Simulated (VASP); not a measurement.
Set up this calculation in VASP 6.6.1, as the native input.

```
Task                   : single point
Functional             : PBE
Potentials or basis    : VASP PAW PBE potentials, release 64 (Cs_sv, I)
Cutoff                 : 520 eV
k mesh                 : 7 × 7 × 7
Occupations            : fermi-dirac, width 0.02 eV
Spin                   : no spin polarisation
Dipole correction      : no
Further INCAR settings : ALGO = Fast; EDIFF = 1e-06; NBANDS = 15
```

The structure of CsI lies in POSCAR:

```
CsI
1.0
    0.0000000000      3.9273071557      3.9273071557
    3.9273071557      0.0000000000      3.9273071557
    3.9273071557      3.9273071557      0.0000000000
Cs I
1 1
Direct
    0.0000000000      0.0000000000      0.0000000000
    0.5000000000      0.5000000000      0.5000000000
```

The cell comes from a database or a generator and needn't be the stable form of this composition.

These files were run (other wordings do the same):

INCAR

```
SYSTEM = CsI
  PREC = Accurate
  ENCUT = 520
  EDIFF = 1E-6
  ISMEAR = -1
  SIGMA = 0.02
  LREAL = .FALSE.
  LASPH = .TRUE.
  NELM = 100
  ALGO = Fast
  ISIF = 2
  LWAVE = .FALSE.
  LCHARG = .TRUE.
  GGA = PE
  LELF = .TRUE.
  LVHAR = .TRUE.
  NBANDS = 15
```

KPOINTS

```
Automatic mesh
0
G
  7 7 7
  0 0 0
```

Potentials or basis: VASP PAW PBE potentials, release 64 (Cs_sv, I).

Command:

```sh
$ cat potpaw_PBE.64/Cs_sv/POTCAR potpaw_PBE.64/I/POTCAR > POTCAR
$ mpirun -np 1 vasp_std > vasp.out
```

It gave:

```
Pressure               : 0.0 GPa
Band gap on the k mesh : 3.86 eV, direct
```

Caveat: spin-orbit coupling is left out, which moves the levels of the heavy elements; an odd mesh through Γ misses points on the zone boundary, where band edges often lie.

Run time: 28 s on 1 thread of Intel(R) Xeon(R) Platinum 8488C (Sapphire Rapids), with other jobs on the host, peak memory 0.25 GiB.
